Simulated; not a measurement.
Input

```yaml
crystal:
  lattice:
    - [-2.8586405418, 2.8586405418, 2.8586405418]
    - [2.8586405418, -2.8586405418, 2.8586405418]
    - [2.8586405418, 2.8586405418, -2.8586405418]
  atoms:
    - { symbol: Rb, position: [0.0, 0.0, 0.0] }
hamiltonian:
  xc: rpbe
  pseudopotentials:
    kind: paw
    paw:
      Rb: "pseudopotentials/Rb.paw"
basis:
  ecutwfc: 420
  fft_grid_basis: typed
kpoints:
  mp_grid: { grid: [13, 13, 13], shift: [0, 0, 0] }
magnetization:
  spin_polarized: false
scf:
  occupations: { method: fermi_dirac, width: 0.1 }
output:
  stress: true
```

and its output:

```
Engine: dft, aarch64-unknown-linux-gnu
Pseudopotentials: kind: paw
Pseudopotential: Rb, paw, valence charge 9, recommended cutoff 420 eV (normal) 
Functional definition: RPBE
  parameter kappa = 0.804
  parameter beta = 0.06672455060314922
  exchange = rpbe_x(kappa = kappa, mu = beta*pi^2/3)
  correlation = pbe_c(beta = beta)
Crystal: 1 atoms, lattice volume = 93.441 Å³
Basis set: ecut = 420 eV, 1865 PW (Γ)
Bands: 9, of which v1, the nominal top of the filled ones, is band 5 counted from 1 (4 counted from 0)
Symmetry: 48 space group operations
Space group: Im-3m (ITA 229), of the structure as read, at distance tolerance 4.5e-5 Å
k-points: 84 of 2197
Non-local potential: Rb, projectors of the file, l = 0: 3, l = 1: 2, l = 2: 2
PAW form: soft (Blöchl's): semilocal exchange-correlation on the pseudo side does not see the compensation charge
PAW frozen core: Rb, regenerated for the run's functional, and the local potential with it (the file was generated under x = pbe(κ = 0.804, μ = 0.2195149727645171), c = pbe(β = 0.06672455060314922))
PAW one-centre angular grid: Rb, 110 points (default); XC on 64 Gauss nodes
Initial density: superposition of atomic densities (neutral atoms: chi_scale 0, normalization atom), corrected by the library's trained network
Initial wavefunctions: pseudopotential atomic-orbital guess
Functional: x = rpbe, c = pbe(β = 0.06672455060314922)
SCF iter   1: F=—  HF=-3274.139375 eV  |F-HF|=—  |Δ(HF+E_count)|=         —  Δρ=1.01e-3  dr2=4.74e-4  ethr=1.77e-3  ⟨swp⟩=7.5  Hψ=6360  notcnv=0
SCF iter   2: F=—  HF=-3274.140299 eV  |F-HF|=—  |Δ(HF+E_count)|=   9.24e-4  Δρ=6.49e-4  dr2=2.04e-4  ethr=5.26e-6  ⟨swp⟩=2.5  Hψ=1826  notcnv=0
SCF iter   3: F=—  HF=-3274.140469 eV  |F-HF|=—  |Δ(HF+E_count)|=   1.70e-4  Δρ=1.29e-4  dr2=5.35e-6  ethr=2.27e-6  ⟨swp⟩=2.4  Hψ=1008  notcnv=0
SCF iter   4: F=—  HF=-3274.140473 eV  |F-HF|=—  |Δ(HF+E_count)|=   4.46e-6  Δρ=4.22e-5  dr2=1.18e-6  ethr=5.94e-8  ⟨swp⟩=2.0  Hψ=1031  notcnv=0
SCF iter   5: F=—  HF=-3274.140476 eV  |F-HF|=—  |Δ(HF+E_count)|=   2.34e-6  Δρ=1.38e-5  dr2=2.18e-7  ethr=1.31e-8  ⟨swp⟩=2.6  Hψ=1170  notcnv=0
SCF iter   6: F=-3274.140476 eV  HF=-3274.140476 eV  |F-HF|=5.91e-9  |Δ(HF+E_count)|=   1.91e-7  Δρ=8.15e-6  dr2=4.94e-8  ethr=1.11e-9  ⟨swp⟩=4.5  Hψ=2296  notcnv=0
SCF 1 converged in 6 iterations: F = -3274.140476 eV  dr2 = 4.94e-8
SCF converged after 6 iterations
Free energy (F): -3274.140476 eV
Harris-Foulkes:  -3274.140476 eV  (|F-HF|=5.91e-9)
Internal energy: -3274.110278 eV  (E = F + TS)
E sigma→0 (E₀):  -3274.125377 eV
Entropy (-TS):   -0.030198 eV (-30.198 meV/atom)
Fermi energy:    1.968563 eV
--- Per-component energies (eV) ---
  E_band       = -119.348555
  E_kinetic    = 190.906004
  E_local      = -713.261637  (includes V_loc(G=0)·N_el)
  E_nonlocal   = 172.417222
  E_hartree    = 201.098518
  E_xc         = -129.968565
  E_vxc        = -135.435222  (∫ρ·V_xc dr)
  E_paw        = -2624.019292  (= ΣΔE_a)
  E_vpaw       = -36.174276  (= ΣTr[D̂ρ^β])
  E_aug_tail   = -0.000001  (compensation charges beyond the density's cutoff)
  E_ewald      = -371.216434
  E_core_change = -0.066094  (= ΣΔE_core)
  E_smearing   = -0.030198  (= −TS)
  E_closure    = 0.000000  (closes the sum)
  Σ components = -3274.140476   (vs F -3274.140476, Δ=0.00e0)
--- Stress (GPa, compression-positive) ---
        0.207419       0.000000      -0.000000
        0.000000       0.207419      -0.000000
       -0.000000      -0.000000       0.207419
  P = ⅓ Tr σ = 0.2074 GPa (2.074 kbar)
```

Time and hardware: a run of the RPBE equation of state behind this took 1.9 s of wall time on 4 threads (processor not recorded). The program was a development build.
